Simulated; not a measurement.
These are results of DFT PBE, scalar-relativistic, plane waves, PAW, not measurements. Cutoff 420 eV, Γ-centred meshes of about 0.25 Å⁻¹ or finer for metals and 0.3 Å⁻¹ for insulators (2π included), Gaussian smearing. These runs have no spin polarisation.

All energies are static (0 K, no zero-point motion).

Two relaxed structures of Al4Ni:

A. Space group Im-3m (No. 229), cubic, a = 5.594 Å. Al has 2 Ni at 2.42 Å and 6 Al at 2.80 Å; Ni has 8 Al at 2.42 Å.

B. Space group R-3c (No. 167), trigonal, a = 7.307 Å, c = 10.197 Å. Al on a site of symmetry 2 has 2 Ni at 2.44 Å and 7 Al at 2.76–2.85 Å; around Al on a site of symmetry 32 lie 2 Ni at 2.55 Å and 9 Al at 2.76–2.85 Å; Ni has 8 Al at 2.44–2.55 Å.

Task: Which is lower in energy, and by how much?

Result: B is lower, by 95 meV/atom. A has space group Im-3m (No. 229), 17.5 Å³/atom and no gap on its mesh; B has space group R-3c (No. 167), 15.7 Å³/atom and no gap. Counting all near atoms (those within 1.25 times the shortest distance at each site; a plus sign parts nearer from farther groups; a slash parts the counts of unlike sites), A has Al 2+6, Ni 8 and B has Al 2+7/11, Ni 8. The denser one is the lower, and pressure would at first widen the difference. Both come from trial cells of a structure search, whose lowest cell (P4/nmm, 15.8 Å³/atom) lies 52 meV/atom below the lower of the two.

Trial moments fell under 0.15 μB along the way in Im-3m and R-3c; another start might hold them. With atoms moved at random, B came back. A had no clear such test and can be a saddle point. Some structure types and database cells were kept out of the candidates from the start, so a known form may be missing.

Timing: 5 of the runs behind this (PBE cell relaxation; inputs of 5 to 10 atoms) took 8.9 s to 3 min of wall time each (median 39 s), on one thread of Intel Xeon Platinum 8375C (Ice Lake). Launch command: `dft run input.yaml --threads 1 --pin off --max-ram 2560MiB --backend cpu --events-out ev --progress --plain --runs-dir out`. The hosts were shared with other jobs. The program was a development build.
